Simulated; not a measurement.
**LaSe (rocksalt): zero-pressure volume and bulk modulus with BLYP + D3(BJ)**

The task here is to estimate one member of a computed series from the others.

Program: an electronic-structure code. Level of theory: DFT BLYP + D3(BJ), scalar-relativistic, plane waves, PAW. These are calculated values, not measurements.

3 further runs of the same task are left out: 2 for a known fault of the program, 1 that didn't finish.

## The starting structure

It takes space group Fm-3m (No. 225, cubic). Conventional cell: a = 6.048 Å, b = 6.048 Å, c = 6.048 Å, α = 90.00°, β = 90.00°, γ = 90.00°. Around La (site symmetry m-3m) lie 6 Se at 3.02 Å. Se (site symmetry m-3m) has 6 La at 3.02 Å as nearest neighbours.

As a file:

```cif
data_structure
_symmetry_space_group_name_H-M 'P 1'
_symmetry_Int_Tables_number 1
_cell_length_a 4.2766
_cell_length_b 4.2766
_cell_length_c 4.2766
_cell_angle_alpha 60.000
_cell_angle_beta 60.000
_cell_angle_gamma 60.000
_cell_volume 55.31
loop_
_atom_site_label
_atom_site_type_symbol
_atom_site_fract_x
_atom_site_fract_y
_atom_site_fract_z
_atom_site_occupancy
La1 La 0.50000 0.50000 0.50000 1
Se1 Se 0.00000 0.00000 0.00000 1
```

An earlier run on this cell at PBE gave 2.03 GPa at 27.653 Å³/atom (6×6×6 mesh), a metal on this mesh.

The first run:

input.yaml

```yaml
crystal:
  lattice:
    - [0.0, 3.0240000793, 3.0240000793]
    - [3.0240000793, 0.0, 3.0240000793]
    - [3.0240000793, 3.0240000793, 0.0]
  atoms:
    - { symbol: La, position: [0.5, 0.5, 0.5] }
    - { symbol: Se, position: [0.0, 0.0, 0.0] }
basis:
  ecutwfc: 420
  ecutrho_ratio: 4
kpoints:
  mp_grid: { grid: [6, 6, 6] }
hamiltonian:
  xc: blyp
  dispersion: d3bj
scf:
  occupations: { method: gaussian, width: 0.05 }
output:
  forces: true
  stress: true
  eigenvalues: true
```

Started as:

```sh
dft run input.yaml --threads 4 --pin off --max-ram 6144MiB --backend cpu --events-out ev --progress --plain --runs-dir out
```

Steps of the session up to this table: At the given cell; Stepping to 27.543 Å³/atom; Stepping to 27.622 Å³/atom; Volume × 0.98 of the new zero; Volume × 1.02 of the new zero; Volume × 0.96 of the new zero; Volume × 1.04 of the new zero.

One table of the session follows, with a row left open; its other results are not shown here.

```
volume (Å³/atom)  energy (meV/atom)  pressure (GPa)
          26.517              10.88            3.30
          27.069               2.60            1.56
          27.622               0.00            0.00
          28.174                  ?               ?
          28.727               9.47           -2.63
```

Q: Estimate the row for volume (Å³/atom) = 28.174 from the others.

Worked estimate for «energy (meV/atom)». A straight line through the neighbours (27.622, 0.00) and (28.727, 9.47) gives 0.00 + (9.47 − 0.00) × (28.174 − 27.622) / (28.727 − 27.622) = 4.73; a parabola fitted to 3 rows on both sides gives 2.29.

As computed: energy (meV/atom): 2.47; pressure (GPa): -1.39. In «energy (meV/atom)» the line misses by +2.26 and the parabola by -0.18.

volume (Å³/atom), energy (meV/atom) and a bar:
```
    26.52       10.9 ##############################
    27.07        2.6 #######
    27.62        0.0 
    28.17        2.5 #######
    28.73        9.5 ##########################
```

Time and hardware: 8 of the runs behind this (inputs of 2 atoms) took 0.36 to 0.46 s of wall time each (median 0.44 s), on 4 threads of Intel Xeon Platinum 8488C (Sapphire Rapids). Among them: PBE single point, 0.36 s. The hosts were shared, so the times are rough. The program was a development build.
